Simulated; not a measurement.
An ordered 6-atom cell of AlIn2As3 on the zincblende lattice (P3m1), relaxed with r2SCAN. It is trigonal, P3m1 (No. 156); conventional cell a = 4.216 Å, c = 10.337 Å, 26.52 Å³ an atom. Al has 4 As at 2.45–2.54 Å; In has 4 As at 2.61–2.65 Å; In has 4 As at 2.61–2.63 Å; As has 3 Al at 2.54 Å and 1 In at 2.65 Å; As has 4 In at 2.61–2.63 Å; As has 1 Al at 2.45 Å and 3 In at 2.61 Å.

```xyz
6
Lattice="4.2160 0.0000 0.0000 -2.1080 3.6511 0.0000 0.0000 0.0000 10.3365" Properties=species:S:1:pos:R:3 pbc="T T T"
Al    0.0000    0.0000   -0.0022
In    2.1080    1.2170    6.9621
In    0.0000    2.4341    3.3885
As    2.1080    1.2170    9.6134
As    0.0000    2.4341    6.0178
As    0.0000    0.0000    2.4457
```

3 runs of a plane-wave code on this cell differ in the functional (and in the settings that go with it). Levels are in eV from each run's valence top; v1 is the last filled band, c1 the first empty one.

Run A, mean stress +2.0 GPa (compression positive):

| point | v4 | v3 | v2 | v1 | c1 | c2 |
| --- | --- | --- | --- | --- | --- | --- |
| Γ | -0.61 | -0.22 | 0.00 | 0.00 | 0.21 | 1.20 |
| M | -2.28 | -2.22 | -1.49 | -1.29 | 1.34 | 1.93 |
| K | -3.30 | -1.81 | -1.74 | -1.57 | 2.11 | 2.17 |

Run B, mean stress 0.0 GPa (compression positive):

| point | v4 | v3 | v2 | v1 | c1 | c2 |
| --- | --- | --- | --- | --- | --- | --- |
| Γ | -0.63 | -0.21 | 0.00 | 0.00 | 0.69 | 1.61 |
| M | -2.32 | -2.26 | -1.54 | -1.33 | 1.64 | 2.25 |
| K | -3.39 | -1.88 | -1.80 | -1.61 | 2.44 | 2.49 |

Run C, mean stress 0.0 GPa (compression positive):

| point | v4 | v3 | v2 | v1 | c1 | c2 |
| --- | --- | --- | --- | --- | --- | --- |
| Γ | -0.66 | -0.22 | 0.00 | 0.00 | 0.96 | 1.89 |
| M | -2.44 | -2.38 | -1.63 | -1.41 | 1.92 | 2.57 |
| K | -3.61 | -1.99 | -1.89 | -1.70 | 2.79 | 2.84 |

Q: Match the runs to PBE, r2SCAN, HSE06.

A: A is PBE, B is r2SCAN, C is HSE06. In order of the gap: PBE 0.21, r2SCAN 0.69, HSE06 0.96 eV.

All values are calculated for a non-magnetic cell, which may be hypothetical.

Spin-orbit coupling is left out, which matters wherever the heavy atoms make up the band edges.

The stress of a hybrid is loosely converged in these runs.

The meshes of the hybrids are coarse, so their gaps aren't converged to the digits shown.

Wall time of the runs with 6 atoms in the input: PBE relaxation, 17 s on 2 threads; PBE band structure, 28 s on 2 threads; r2SCAN single point, 34 s on 2 threads; r2SCAN relaxation, 40 s on 2 threads; HSE06 single point, 69 s on one NVIDIA H100 GPU, with 2 threads. They ran on 2 threads of AMD EPYC 7R13 (Zen 3), plus one NVIDIA H100 GPU for one of the runs. The times give a sense of scale, and aren't a controlled comparison. The hosts were shared, so the times are rough. The program was a development build.
